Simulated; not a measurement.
## SrZrO2: from a guess to a relaxed structure

Level of theory: DFT PBE, scalar-relativistic, plane waves, PAW. Cutoff 420 eV, Gaussian smearing, Γ-centred meshes. Cell and atoms relax first on a coarse mesh and then on a finer one. In between, the cell is made exact in the group found at 0.06 Å. In metals the finer mesh still leaves noise of several meV/atom or more. The steps can't lower the symmetry of their start. No spin polarisation.

Recipe of this trial structure of SrZrO2: random cell by space group and Wyckoff sites (P6/mmm, No. 191). Its size is a rough estimate.

Space group P6/mmm (No. 191). a = 4.892 Å, b = 4.892 Å, c = 6.868 Å, α = 90.00°, β = 90.00°, γ = 120.00°
```
atom  site  symmetry       x       y       z
  Sr    2d      -6m2  0.3333  0.6667  0.5000
  Zr    2c      -6m2  0.3333  0.6667  0.0000
   O    4h       3m.  0.3333  0.6667  0.2248
```

Formation energies are uncorrected and refer to the elements' standard structures at the same level (O₂ as a molecule).

Question: Which structure results?

Answer: The symmetry stays P6/mmm (No. 191). The volume per atom grows by 127.8 %, from 17.8 to 40.5 Å³. The shortest distance goes from 1.54 Å (Zr–O) to 1.94 Å (Zr–O). The ratio c/a of the conventional cell changes by a factor of 0.90. The energy falls by about 3.2 eV/atom (the start's value is from the coarse mesh). Conventional cell: a = 6.671 Å, c = 8.414 Å. Sr has 2 O at 2.27 Å; Zr has 2 O at 1.94 Å; around O lie 1 Zr at 1.94 Å and 1 Sr at 2.27 Å.

```yaml
crystal:
  lattice:
    - [6.67090, 0.00000, 0.00000]
    - [-3.33545, 5.77717, 0.00000]
    - [0.00000, 0.00000, 8.41371]
  atoms:
    - { symbol: Sr, position: [0.33333, 0.66667, 0.50000] }
    - { symbol: Sr, position: [0.66667, 0.33333, 0.50000] }
    - { symbol: Zr, position: [0.33333, 0.66667, 0.00000] }
    - { symbol: Zr, position: [0.66667, 0.33333, 0.00000] }
    - { symbol: O, position: [0.33333, 0.66667, 0.23007] }
    - { symbol: O, position: [0.66667, 0.33333, 0.23007] }
    - { symbol: O, position: [0.66667, 0.33333, 0.76993] }
    - { symbol: O, position: [0.33333, 0.66667, 0.76993] }
```

Question: How does it come out in energy, and is it a metal?

Answer: The energy over the elements is −1.35 eV/atom. The gap on the 6×6×6 mesh of the 8-atom cell is 0 eV (a metal).

The last run used Gaussian smearing of 0.10 eV. The cell is a metal run without spin, though a test with spin on the coarse mesh kept 2.2 μB a cell, so a magnetic state probably lies lower. A structure relaxed within its symmetry needn't be a true minimum. In all, the 3 runs took 5.7 min on 1 thread of Arm Neoverse V1, with other jobs on the host. Another cell of SrZrO2 relaxed alike, in P4/mmm, lies 1.31 eV/atom lower, so this cell isn't the stable form at this level.
